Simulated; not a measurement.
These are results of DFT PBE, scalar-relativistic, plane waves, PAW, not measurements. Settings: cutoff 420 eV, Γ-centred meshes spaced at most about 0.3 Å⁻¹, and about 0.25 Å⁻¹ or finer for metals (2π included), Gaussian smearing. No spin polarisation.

These are static total energies at zero pressure.

Two relaxed structures of Ti₄As₂Se:

A.

```cif
data_structure
_symmetry_space_group_name_H-M 'I-42d'
_symmetry_Int_Tables_number 122
_cell_length_a 7.7037
_cell_length_b 7.7037
_cell_length_c 7.7072
_cell_angle_alpha 90.000
_cell_angle_beta 90.000
_cell_angle_gamma 90.000
_cell_volume 457.39
loop_
_atom_site_label
_atom_site_type_symbol
_atom_site_symmetry_multiplicity
_atom_site_Wyckoff_symbol
_atom_site_fract_x
_atom_site_fract_y
_atom_site_fract_z
_atom_site_occupancy
Ti1 Ti 16 e 0.42189 0.17037 0.44907 1
As1 As 8 d 0.25000 0.62695 0.87500 1
Se1 Se 4 a 0.00000 0.50000 0.25000 1
```

B.

```cif
data_structure
_symmetry_space_group_name_H-M 'P-3m1'
_symmetry_Int_Tables_number 164
_cell_length_a 3.4046
_cell_length_b 3.4046
_cell_length_c 12.3923
_cell_angle_alpha 90.000
_cell_angle_beta 90.000
_cell_angle_gamma 120.000
_cell_volume 124.40
loop_
_atom_site_label
_atom_site_type_symbol
_atom_site_symmetry_multiplicity
_atom_site_Wyckoff_symbol
_atom_site_fract_x
_atom_site_fract_y
_atom_site_fract_z
_atom_site_occupancy
Ti1 Ti 2 d 0.33333 0.66667 0.14136 1
Ti2 Ti 2 d 0.66667 0.33333 0.58725 1
As1 As 2 c 0.00000 0.00000 0.27612 1
Se1 Se 1 a 0.00000 0.00000 0.00000 1
```

Question: Which would you expect to be lower, and how large is the difference?

Answer: A is lower, by 184 meV/atom. A has space group I-42d (No. 122), 16.3 Å³/atom and no gap on its mesh; B has space group P-3m1 (No. 164), 17.8 Å³/atom and no gap. Counting As or Se atoms around Ti (for each partner element, those within 1.25 times its shortest distance or 1.15 times the sum of covalent radii, where it is the nearest in units of that sum or under 1.3; a slash parts the counts of unlike sites), A has Ti 6 and B has Ti 3/6. The denser one is the lower, and pressure would at first widen the difference. In A, Ti has 4 As at 2.60–2.72 Å, 2 Se at 2.64–2.73 Å and 3 Ti at 2.88–2.98 Å; As has 8 Ti at 2.60–2.72 Å; Se is surrounded by 8 Ti at 2.64–2.73 Å. In B, Ti on its first site is surrounded by 3 As at 2.58 Å, 3 Se at 2.63 Å and 7 Ti at 3.36–3.40 Å; As is surrounded by 6 Ti at 2.58–2.59 Å; around Se lie 6 Ti at 2.63 Å; 1 more site not described. Both come from invented guesses.

Cells relaxed within their symmetry can be saddle points.
